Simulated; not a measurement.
# Si (fcc type): a single-point run

Wanted: a converged single-point run for Si (fcc type), and a check of what comes out.

Method: DFT, LDA, PAW with the program's default frozen-core files, scalar-relativistic.

1 further run of the same task is left out (it didn't finish). Runs told in other sessions of the task aren't counted.

## (1) The structure to begin with

The structure is cubic, space group Fm-3m (No. 225). The conventional cell has a = 3.692 Å, b = 3.692 Å, c = 3.692 Å, α = 90.00°, β = 90.00°, γ = 90.00°. Around Si (site symmetry m-3m) lie 12 Si at 2.61 Å.

As a file:

```
CELL_PARAMETERS angstrom
0.00000 1.84590 1.84590
1.84590 0.00000 1.84590
1.84590 1.84590 0.00000
ATOMIC_POSITIONS crystal
Si 0.00000 0.00000 0.00000
```

## (2) Input and run

The input, input.yaml:

```yaml
crystal:
  lattice:
    - [0.0, 1.8458997451, 1.8458997451]
    - [1.8458997451, 0.0, 1.8458997451]
    - [1.8458997451, 1.8458997451, 0.0]
  atoms:
    - { symbol: Si, position: [0.0, 0.0, 0.0] }
kpoints:
  mp_grid: { grid: [18, 18, 18] }
scf:
  occupations: { method: fermi_dirac, width: 0.08 }
  max_iter: 100
hamiltonian:
  xc: lda
  pseudopotentials: { kind: paw }
output:
  forces: true
  stress: true
  eigenvalues: true
  populations: true
total_charge: -6
```

Started as:

```sh
$ dft run input.yaml --threads 1 --pin off --max-ram 2048MiB --backend cpu --events-out ev --progress --plain --runs-dir out
```

**Question.** How will this run end, and is anything wrong with its input?

The program finished normally. It gives a pressure of -64 GPa, which is large.

In the input, total_charge is -6. The net charge is not the one intended, so the run treats another number of electrons.

To check: delete total_charge (the default then holds).

Of two timed runs behind this, the shorter took 1.1 s of wall time and the longer 1.5 s, on one thread of Intel Xeon 6975P-C (Granite Rapids). The hosts were shared, and the program was a development build.
